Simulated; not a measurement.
InSb (honeycomb monolayer): a single-point calculation in a plane-wave code (HSE06). The cell was relaxed beforehand with r2SCAN.

input.yaml:
```yaml
crystal:
  lattice:
    - [4.6304323919, 0.0, 0.0]
    - [-2.3152161959, 4.0100720819, 0.0]
    - [0.0, 0.0, 24.6]
  atoms:
    - { symbol: In, position: [0.3333333333, 0.6666666667, 0.3187163736] }
    - { symbol: Sb, position: [0.6666666667, 0.3333333333, 0.3479502931] }
  periodic: [true, true, false]
kpoints:
  mp_grid: { grid: [6, 6, 1] }
  band_path:
    path: [[0.0, 0.0, 0.0], [0.5, 0.0, 0.0], [0.3333333333, 0.3333333333, 0.0]]
    npoints: 1
hamiltonian:
  xc: hse06
scf:
  occupations: { method: fixed }
  n_extra_bands: 4
output:
  forces: true
  stress: true
  eigenvalues: true
```

Wall time 31 s on 1 × NVIDIA H100 80GB HBM3 with 2 threads of AMD EPYC 7R13 Processor (Zen 3), with other jobs on the host, load about 1.5 per core; peak host memory 3.9 GiB.

The output, standing remarks left out:
```
scf.n_extra_bands = 4 over 14 filled bands (N_el = 28.0): the run solves 18 bands
Functional definition: HSE06
Crystal: 2 atoms, lattice volume = 456.782 Å³
Basis set: ecut = 420 eV, 8945 PW (Γ)
Symmetry: 6 space group operations
Space group: P3m1 (ITA 156)
k-points: 7 of 36 (time reversal used)
Exchange kernel: α = 0.2500, screened, ω = 0.2079 Å⁻¹, Wigner–Seitz truncation, v(0) = 1046.8834 eV·Å³, q-mesh 6×6×1
preconditioner: auto → none  [insulator: Δε(μ)=1.314 eV  ℏωp=4.9 eV]
hybrid outer 1: dexx = +8.496e-3 eV, tail = 3.07e-5 eV
hybrid outer 2: dexx = +3.456e-7 eV, tail = 5.59e-9 eV, Δε = 1.77e-3 eV, ΔF = 1.06e-3 eV/Å
NSCF: frozen V_eff on 3 k-points
Free energy (F): -12090.022851 eV
Fermi energy:    -5.177417 eV
--- Per-component energies (eV) ---
  E_band       = -638.203511
  E_kinetic    = 448.221685
  E_local      = -23717.691418
  E_nonlocal   = 729.012810
  E_hartree    = 11475.498165
  E_xc         = -280.963698
  E_vxc        = -155.345873
  E_exx        = -72.594575
  E_paw        = -8739.212921
  E_vpaw       = -748.207691
  E_ewald      = 8067.170538
  E_core_change = 0.536539
--- Forces (eV/Å), atoms counted from 1 ---
  atom   1  In      0.00000      0.00000      0.02924
  atom   2  Sb      0.00000      0.00000    -0.02900
--- 2D stress c σ (N/m, compression-positive) ---
       -0.081257       0.000000       0.000000
        0.000000      -0.081257       0.000000
        0.000000       0.000000       0.000000
  P = ½ c Tr σ = -0.0813 N/m
```

bands.tsv, columns around the gap (it counts bands from 0):
```tsv
# k_distance	band_9	band_10	band_11	band_12	band_13	band_14	band_15	band_16	band_17
# fermi_ev = -5.177417
# [0, 0, 0] at k_distance = 0.000000
# [0.5, 0, 0] at k_distance = 0.783425
# [0.3333333333, 0.3333333333, 0] at k_distance = 1.235736
# levels_relative_to = fermi_ev
0.000	-15.945	-10.287	-2.324	-0.029	-0.029	1.352	3.474	4.846	4.846
0.783	-15.917	-9.012	-5.458	-1.324	-0.455	1.901	2.911	5.880	6.597
1.236	-15.916	-8.773	-5.553	-2.658	0.000	1.935	5.164	6.118	6.511
```
In order the rows are Γ, M, K.

HSE06 gives an indirect gap of 1.35 eV, from K to Γ; the least direct gap is 1.38 eV at Γ. The gap is the least over the mesh and the extra points. The mean stress, -0.1 N/m, is small, and the program warns that its thresholds are loose for a hybrid's stress. The largest force is 0.03 eV/Å.

The cell comes from a prototype generator: it can be a known phase or a hypothetical one. Spin polarisation is off.

Spin-orbit coupling is left out, which matters wherever the heavy atoms make up the band edges.
